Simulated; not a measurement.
input.yaml

```yaml
crystal:
  lattice:
    - [-1.9793535958, 1.9793535958, 1.9793535958]
    - [1.9793535958, -1.9793535958, 1.9793535958]
    - [1.9793535958, 1.9793535958, -1.9793535958]
  atoms:
    - { symbol: Bi, position: [0.0, 0.0, 0.0] }
hamiltonian:
  xc: revpbe
  pseudopotentials:
    kind: paw
    paw:
      Bi: "pseudopotentials/Bi.paw"
basis:
  ecutwfc: 420
  fft_grid_basis: typed
kpoints:
  mp_grid: { grid: [12, 12, 12], shift: [0, 0, 0] }
magnetization:
  spin_polarized: false
scf:
  occupations: { method: fermi_dirac, width: 0.1 }
  lower_state_search: "off"
output:
  stress: true
```

Terminal output

```
Engine: dft, aarch64-unknown-linux-gnu
Pseudopotentials: kind: paw
Pseudopotential: Bi, paw, valence charge 15, recommended cutoff 420 eV (normal) 
Functional definition: revPBE
  parameter kappa = 1.245
  parameter beta = 0.06672455060314922
  exchange = pbe_x(kappa = kappa, mu = beta*pi^2/3)
  correlation = pbe_c(beta = beta)
Crystal: 1 atoms, lattice volume = 31.019 Å³
Basis set: ecut = 420 eV, 603 PW (Γ)
Bands: 12, of which v1, the nominal top of the filled ones, is band 8 counted from 1 (7 counted from 0)
Symmetry: 48 space group operations
Space group: Im-3m (ITA 229), of the structure as read, at distance tolerance 3.1e-5 Å
k-points: 72 of 1728
Non-local potential: Bi, projectors of the file, l = 0: 2, l = 1: 2, l = 2: 2, l = 3: 2
PAW form: soft (Blöchl's): semilocal exchange-correlation on the pseudo side does not see the compensation charge
PAW frozen core: Bi, regenerated for the run's functional, and the local potential with it (the file was generated under x = pbe(κ = 0.804, μ = 0.2195149727645171), c = pbe(β = 0.06672455060314922))
PAW one-centre angular grid: Bi, 590 points (default); XC on 64 Gauss nodes
Initial density: superposition of atomic densities (neutral atoms: chi_scale 0, normalization atom), corrected by the library's trained network
Initial wavefunctions: pseudopotential atomic-orbital guess
Functional: x = revpbe(κ = 1.245, μ = 0.2195149727645171), c = pbe(β = 0.06672455060314922)
SCF iter   1: F=—  HF=-12407.505276 eV  |F-HF|=—  |Δ(HF+E_count)|=         —  Δρ=1.70e-3  dr2=5.52e-4  ethr=1.77e-3  ⟨swp⟩=5.3  Hψ=4920  notcnv=0
SCF iter   2: F=—  HF=-12407.504682 eV  |F-HF|=—  |Δ(HF+E_count)|=   5.94e-4  Δρ=5.83e-4  dr2=5.86e-5  ethr=3.68e-6  ⟨swp⟩=2.1  Hψ=1961  notcnv=0
SCF iter   3: F=—  HF=-12407.504702 eV  |F-HF|=—  |Δ(HF+E_count)|=   2.03e-5  Δρ=2.47e-4  dr2=1.08e-5  ethr=3.91e-7  ⟨swp⟩=2.3  Hψ=1340  notcnv=0
SCF iter   4: F=—  HF=-12407.504714 eV  |F-HF|=—  |Δ(HF+E_count)|=   1.26e-5  Δρ=5.33e-5  dr2=7.27e-7  ethr=7.22e-8  ⟨swp⟩=2.0  Hψ=1336  notcnv=0
iter 5 did not close the SCF: its close was put off for the readings that it lacked (scf_convergence_deferred on its scf_iter line)
SCF iter   5: F=-12407.504714 eV  HF=-12407.504714 eV  |F-HF|=2.34e-9  |Δ(HF+E_count)|=   3.31e-8  Δρ=8.40e-6  dr2=2.66e-8  ethr=4.84e-9  ⟨swp⟩=2.4  Hψ=1353  notcnv=0
SCF iter   6: F=-12407.504714 eV  HF=-12407.504714 eV  |F-HF|=8.97e-10  |Δ(HF+E_count)|=   5.16e-9  Δρ=3.42e-6  dr2=1.49e-9  ethr=1.77e-10  ⟨swp⟩=2.8  Hψ=3323  notcnv=0
SCF 1 converged in 6 iterations: F = -12407.504714 eV  dr2 = 1.49e-9
SCF converged after 6 iterations
Free energy (F): -12407.504714 eV
Harris-Foulkes:  -12407.504714 eV  (|F-HF|=8.97e-10)
Internal energy: -12407.486744 eV  (E = F + TS)
E sigma→0 (E₀):  -12407.495729 eV
Entropy (-TS):   -0.017971 eV (-17.971 meV/atom)
Fermi energy:    11.925469 eV
--- Per-component energies (eV) ---
  E_band       = -80.728969
  E_kinetic    = 301.863981
  E_local      = -1396.283533  (includes V_loc(G=0)·N_el)
  E_nonlocal   = 559.917968
  E_hartree    = 441.873938
  E_xc         = -151.500036
  E_vxc        = -144.221786  (∫ρ·V_xc dr)
  E_paw        = -10674.172848  (= ΣΔE_a)
  E_vpaw       = -285.752073  (= ΣTr[D̂ρ^β])
  E_aug_tail   = -0.000419  (compensation charges beyond the density's cutoff)
  E_ewald      = -1489.226850
  E_core_change = 0.041055  (= ΣΔE_core)
  E_smearing   = -0.017971  (= −TS)
  E_closure    = 0.000000  (closes the sum)
  Σ components = -12407.504714   (vs F -12407.504714, Δ=0.00e0)
--- Stress (GPa, compression-positive) ---
        1.834688       0.000000       0.000000
        0.000000       1.834688      -0.000000
       -0.000000      -0.000000       1.834688
  P = ⅓ Tr σ = 1.8347 GPa (18.347 kbar)
```

Command:

```sh
dft run input.yaml --threads 2 --pin off --max-ram 5120MiB --backend cpu --events-out ev --progress --plain --runs-dir out
```

On 2 threads of Arm Neoverse V1 (shared host) this took about 0.93 s of wall time and 1.6 s of CPU time.
